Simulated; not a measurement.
Theory: DFT PBE, scalar-relativistic, plane waves, PAW. Settings: cutoff 420 eV, Γ-centred meshes spaced at most about 0.3 Å⁻¹, and about 0.25 Å⁻¹ or finer for metals (2π included), Gaussian smearing. No spin polarisation.

Temperature and zero-point effects are left out.

Question: Which of these relaxed structures of MgBe2Te2O is the lowest in energy?
A. Space group P4mm (No. 99), tetragonal, a = 3.679 Å, c = 10.108 Å. Around Mg lie 4 Te at 2.76 Å and 1 Te at 3.07 Å; Be is surrounded by 2 O at 1.90 Å and 2 Te at 2.43 Å; Te on its first site has 4 Mg at 2.76 Å; around O lie 4 Be at 1.90 Å; 1 more site not described.
B. Space group P-3m1 (No. 164), trigonal, a = 3.951 Å, c = 7.808 Å. Around Mg lie 6 Be at 2.76 Å and 6 Te at 3.25 Å; Be has 3 Te at 2.41 Å, 3 Mg at 2.76 Å and 3 O at 3.28 Å; Te has 3 Be at 2.41 Å, 3 O at 2.78 Å and 3 Mg at 3.25 Å; around O lie 6 Te at 2.78 Å and 6 Be at 3.28 Å.

Answer: A. The other, B, lies 0.75 eV/atom higher. Counting O or Te atoms around Be and Mg (for each partner element, those within 1.25 times its shortest distance or 1.15 times the sum of covalent radii, where it is the nearest in units of that sum or under 1.3; a plus sign parts groups by distance over the sum of covalent radii): A has Mg 5, Be 2+2; B has Mg 6, Be 3. Both come from invented guesses.

Weakly bound directions are ill-defined at this level, which has no dispersion term (P4mm, P-3m1), and this can change margins and order among such cells. Spin–orbit coupling, which can matter for Te, is left out. Cells relaxed within their symmetry can be saddle points. Some candidate types were left out of the draw beforehand, so a known form may be missing.
